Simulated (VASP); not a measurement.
# GeSe: constrained RPA: how the levels kept from screening move one pair's Coulomb integrals

GeSe, molecule in box, 2 atoms in the cell. PBE, constrained RPA for the effective Coulomb interaction; PAW potentials Ge_d_GW, Se_GW (PBE set).

Room added around the molecule (Å): 8; Target states: HOMO-2 to LUMO+1; Empty bands asked for: 195; Cutoff of the response function (eV): 80.

## Input

INCAR.step1:
```
SYSTEM = GeSe
ALGO = Normal ; EDIFF = 1E-7
ENCUT = 420 ; GGA = PE
ISMEAR = -1 ; LASPH = .TRUE.
LCHARG = .FALSE. ; LWAVE = .TRUE.
NELM = 150 ; PREC = Accurate
SIGMA = 0.02
```

INCAR.step2, as INCAR.step1 but for:
```
- NELM = 150
+ LOPTICS = .TRUE.
+ NBANDS = 205
+ NELM = 40
+ NELMIN = 12
```

INCAR.step3:
```
SYSTEM = GeSe
ALGO = CRPA ; ENCUT = 420
ENCUTGW = 80 ; GGA = PE
ISMEAR = -1 ; LASPH = .TRUE.
LCHARG = .FALSE. ; LOCALIZED_BASIS = BLOCH
LWAVE = .FALSE. ; NBANDS = 208
NTARGET_STATES = 8 9 10 11 12 ; PREC = Accurate
PRECFOCK = Fast ; SIGMA = 0.02
```

INCAR.step4, as INCAR.step3 but for:
```
+ NCRPA_BANDS = 8 9 10 11 12
```

INCAR.step6 changes the same tag again: NCRPA_BANDS = 8 9 10 11 12 13.

KPOINTS:
```
k-points
0
Gamma
  1 1 1
```

POSCAR:
```
GeSe
1.0
    8.0000000000      0.0000000000      0.0000000000
    0.0000000000      8.0000000000      0.0000000000
    0.0000000000      0.0000000000     10.1300000000
Ge Se
1 1
Direct
    0.5000000000      0.5000000000      0.3946382500
    0.5000000000      0.5000000000      0.6053617500
```

Commands (each step's output is kept before the next begins):
```
cat potpaw_PBE.64/Ge_d_GW/POTCAR potpaw_PBE.64/Se_GW/POTCAR > POTCAR
cp INCAR.step1 INCAR
mpirun -np 4 vasp_std > vasp.out
cp INCAR.step2 INCAR
mpirun -np 4 vasp_std > vasp.out
cp INCAR.step3 INCAR
mpirun -np 4 vasp_std > vasp.out
rm WFULL*.tmp
cp INCAR.step4 INCAR
mpirun -np 4 vasp_std > vasp.out
rm WFULL*.tmp
mpirun -np 4 vasp_std > vasp.out
rm WFULL*.tmp
cp INCAR.step6 INCAR
mpirun -np 4 vasp_std > vasp.out
```

## Result

- Smallest screened Coulomb mean in the table (eV): 6.42
- Largest (eV): 6.63

The same integrals with different levels kept from screening:

| Transitions left out of the screening | Number of target states | Screened Coulomb mean (eV) | Screened exchange between states (eV) | Bare exchange between states (eV) |
|---|---|---|---|---|
| nothing | 5 | 6.42 | 0.31 | 0.69 |
| HOMO-2 to LUMO+1 (bands 8 to 12) | 5 | 6.50 | 0.46 | 0.69 |
| HOMO-2 to LUMO+2 (bands 8 to 13) | 5 | 6.63 | 0.46 | 0.69 |

Target levels:

| Band | Energy (eV) | Occupation |
|---|---|---|
| 8 | -6.07 | 1.00 |
| 9 | -6.01 | 1.00 |
| 10 | -6.01 | 1.00 |
| 11 | -2.56 | 0.00 |
| 12 | -2.56 | 0.00 |

VASP 6.6.1 took 63 s on 4 cores (Intel Xeon Platinum 8259CL @ 2.50GHz (Skylake/Cascade Lake)), a shared host.
